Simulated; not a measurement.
The elements of this relaxed trial crystal are hidden behind letters.

```
lattice vectors (Å)
   7.0577    0.0000    0.0000
   0.0000   10.1227    0.0000
   0.0000    0.0000    3.3566
fractional positions
X 0.5000 0.5000 0.0000
X 0.0000 0.0000 0.0000
Z 0.0410 0.6873 0.5000
Z 0.9590 0.3127 0.5000
Z 0.4590 0.1873 0.5000
Z 0.5410 0.8127 0.5000
Q 0.6527 0.6808 0.0000
Q 0.3473 0.3192 0.0000
Q 0.3453 0.5772 0.5000
Q 0.6547 0.4228 0.5000
Q 0.1527 0.8192 0.0000
Q 0.8473 0.1808 0.0000
Q 0.8453 0.9228 0.5000
Q 0.1547 0.0772 0.5000
```

Level of theory: DFT PBE, scalar-relativistic, plane waves, PAW. Settings of the last relaxation (14-atom cell): 420 eV, 4×4×8 k points, Gaussian smearing of 0.02 eV, no spin polarisation.

```
Space group                               : Pbam (No. 55)
Conventional cell                         : a = 7.058 Å, b = 10.123 Å, c = 3.357 Å
Volume per atom                           : 17.13 Å³
Density                                   : 7.89 g/cm³
Energy over the elements                  : −2.023 eV/atom
Gap on the 4×4×8 mesh of the 14-atom cell : 1.62 eV
```

Energies are uncorrected and count from the elements' standard states at the same level.

Task: X is a d-block element of period 5, Z is a p-block element of period 6 and Q is a p-block element of period 2. Which elements are they?

Result: X = Zr, Z = Pb, Q = O, so the formula is ZrPb2O4. Density times volume gives a mean mass of 7.89 × 17.13/1.6605 = 81.4 u per atom, and this set has 81.4 u. Zr has 6 O at 2.12–2.15 Å; around Pb lie 3 O at 2.29–2.42 Å and 1 O at 2.76 Å; O on its first site has 1 Zr at 2.12 Å and 2 Pb at 2.29 Å; 1 more site not described. Other sets within the hints have nearly the same mass, so mass alone doesn't settle it; this one was computed.

These runs have no spin–orbit coupling, which can matter for Pb. Kohn–Sham gaps at this level usually fall short of measured ones. The missing spin–orbit coupling can work the other way here. A later test with randomly moved atoms came back to the same energy, though modes that don't fit the test's cell weren't probed.

Of two of the runs behind this (PBE cell relaxation; inputs of 14 atoms), the shorter took 2.5 min of wall time and the longer 7.2 min, on one thread of Intel Xeon Platinum 8488C (Sapphire Rapids). Launch command: `dft run input.yaml --threads 1 --pin off --max-ram 2560MiB --backend cpu --events-out ev --progress --plain --runs-dir out`. The hosts were shared, so the times are rough. The program was a development build.
